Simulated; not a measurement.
Theory: DFT PBE, scalar-relativistic, plane waves, PAW. Settings: cutoff 420 eV, Γ-centred meshes spaced at most about 0.3 Å⁻¹ (2π included), Gaussian smearing. No spin polarisation.

Each guess is relaxed in cell and atoms at zero pressure, on a coarse mesh first where it starts far from rest and then on a converged one. The steps can't lower the symmetry of the start, but it can rise. Energies are static (0 K, no zero-point motion).

Two unrelaxed guesses for ScAlN2:

A.

```yaml
crystal:
  lattice:
    - [3.40373, 0.00000, 0.00000]
    - [-1.70186, 2.94771, 0.00000]
    - [0.00000, 0.00000, 5.44618]
  atoms:
    - { symbol: Sc, position: [0.66667, 0.33333, 0.50000] }
    - { symbol: Al, position: [0.33333, 0.66667, 0.00000] }
    - { symbol: N, position: [0.33333, 0.66667, 0.38000] }
    - { symbol: N, position: [0.66667, 0.33333, 0.88000] }
```

B.

```yaml
crystal:
  lattice:
    - [1.69035, 0.97592, 5.52065]
    - [-1.69035, 0.97592, 5.52065]
    - [0.00000, -1.95184, 5.52065]
  atoms:
    - { symbol: Sc, position: [0.00000, 0.00000, 0.00000] }
    - { symbol: Al, position: [0.50000, 0.50000, 0.50000] }
    - { symbol: N, position: [0.25000, 0.25000, 0.25000] }
    - { symbol: N, position: [0.75000, 0.75000, 0.75000] }
```

Task: Do they relax into the same structure? If not, which is lower?

Result: No. B ends lower, by 51 meV/atom. A: P3m1 at 13.7 Å³/atom → P3m1 at 12.5 Å³/atom; B: R-3m at 13.7 Å³/atom → R-3m at 10.0 Å³/atom. Counting N atoms around Al and Sc (those within 1.25 times the shortest such distance or 1.15 times the sum of covalent radii), the end of A has Sc 4, Al 4 and the end of B has Sc 6, Al 6. End of A. Conventional cell: a = 3.340 Å, c = 5.197 Å. Sc is surrounded by 3 N at 2.03 Å, 1 N at 2.16 Å, 1 N at 3.03 Å and 6 Al at 3.18–3.29 Å; around Al lie 4 N at 1.89–1.99 Å, 6 Sc at 3.18–3.29 Å and 1 N at 3.30 Å; N on its first site is surrounded by 1 Al at 1.89 Å and 3 Sc at 2.03 Å; 1 more site not described. End of B. Conventional cell: a = 3.055 Å, c = 14.808 Å. Sc has 6 N at 2.21 Å, 6 Al at 3.03 Å and 6 Sc at 3.06 Å; Al is surrounded by 6 N at 2.10 Å and 6 Sc at 3.03 Å; around N lie 3 Al at 2.10 Å and 3 Sc at 2.21 Å.

Ends held by symmetry can be saddle points.
